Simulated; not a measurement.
# Energy ranking of Cd₃InO structures

Computed with DFT PBE, scalar-relativistic, plane waves, PAW. Settings: cutoff 420 eV, Γ-centred meshes spaced at most about 0.3 Å⁻¹, and about 0.25 Å⁻¹ or finer for metals (2π included), Gaussian smearing. Spin is collinear in cells that carry moments; the others ran without spin or lost their moments.

Formation energies are uncorrected and refer to the elements' standard structures at the same level (O₂ as a molecule).

These are static total energies at zero pressure. The comparison covers the computed candidates alone. Another magnetic order may lie lower.

Invented guesses were relaxed alike, and ends that match in structure, energy and magnetic state were merged. ΔE counts from the first row. Coordination counts Cd or In atoms around O (for each partner element, those within 1.25 times its shortest distance or 1.15 times the sum of covalent radii, where it is the nearest in units of that sum or under 1.3; a plus sign parts groups by distance over the sum of covalent radii; the shortest distance is added where it exceeds 1.18 times the sum of covalent radii). The ends were matched against large subsets of the Crystallography Open Database and the Materials Project, so a missing match doesn't prove that a structure is unreported.

```json
{"#": "1", "reached from": "random cell", "type and space group": "Pmmm (No. 47)", "atoms": "5", "Å³/atom": "22.3", "coordination": "O 4", "ΔE (meV/atom)": "0", "gap on mesh (eV)": "0.00", "moments": "none", "in databases": "no match"}
{"#": "2", "reached from": "Pr3InO type (Pm-3m)", "type and space group": "antiperovskite, Pm-3m (No. 221)", "atoms": "5", "Å³/atom": "21.1", "coordination": "O 6", "ΔE (meV/atom)": "110", "gap on mesh (eV)": "0.00", "moments": "none", "in databases": "no match"}
{"#": "3", "reached from": "random cell", "type and space group": "P4mm (No. 99)", "atoms": "5", "Å³/atom": "29.4", "coordination": "O 1+4", "ΔE (meV/atom)": "153", "gap on mesh (eV)": "0.00", "moments": "none", "in databases": "no match"}
{"#": "4", "reached from": "random cell", "type and space group": "antiperovskite, Pm-3m (No. 221)", "atoms": "5", "Å³/atom": "32.5", "coordination": "O 12 from 3.9 Å", "ΔE (meV/atom)": "868", "gap on mesh (eV)": "0.00", "moments": "parallel, 1.2 μB", "in databases": "no match"}
```

The lowest: Space group Pmmm (No. 47), orthorhombic, a = 3.229 Å, b = 5.809 Å, c = 5.937 Å. Cd on a site of symmetry mm2 is surrounded by 2 O at 2.27 Å, 1 Cd at 2.74 Å, 5 Cd at 3.19–3.31 Å and 2 In at 3.21 Å; around Cd on a site of symmetry mmm lie 2 In at 2.97 Å, 6 Cd at 3.23–3.31 Å and 4 O at 3.32 Å; In has 2 Cd at 2.97 Å, 4 Cd at 3.21 Å and 2 In at 3.23 Å; around O lie 4 Cd at 2.27 Å, 2 O at 3.23 Å and 4 Cd at 3.32 Å. Its energy over the elements is −0.24 eV/atom. Whether it is stable depends on the other phases of the system, which aren't compared here. An observed structure of this formula, if there is one, may be missing.

```
CELL_PARAMETERS angstrom
3.22914 0.00000 0.00000
0.00000 5.80941 0.00000
0.00000 0.00000 5.93665
ATOMIC_POSITIONS crystal
Cd 0.00000 0.00000 0.26897
Cd 0.00000 0.00000 0.73103
Cd 0.00000 0.50000 0.00000
In 0.00000 0.50000 0.50000
O 0.50000 0.00000 0.00000
```

The second: Space group Pm-3m (No. 221), cubic, a = 4.724 Å. Cd is surrounded by 2 O at 2.36 Å, 4 In at 3.34 Å and 8 Cd at 3.34 Å; around In lie 12 Cd at 3.34 Å; around O lie 6 Cd at 2.36 Å. Counting Cd or In atoms around O, the first has O 4 and the second has O 6. Cells relaxed within their symmetry can be saddle points.

```cif
data_structure
_symmetry_space_group_name_H-M 'Pm-3m'
_symmetry_Int_Tables_number 221
_cell_length_a 4.7235
_cell_length_b 4.7235
_cell_length_c 4.7235
_cell_angle_alpha 90.000
_cell_angle_beta 90.000
_cell_angle_gamma 90.000
_cell_volume 105.39
loop_
_atom_site_label
_atom_site_type_symbol
_atom_site_symmetry_multiplicity
_atom_site_Wyckoff_symbol
_atom_site_fract_x
_atom_site_fract_y
_atom_site_fract_z
_atom_site_occupancy
Cd1 Cd 3 c 0.50000 0.00000 0.50000 1
In1 In 1 a 0.00000 0.00000 0.00000 1
O1 O 1 b 0.50000 0.50000 0.50000 1
```

Some structure types and database cells were kept out of the candidates from the start, so a known form may be missing.
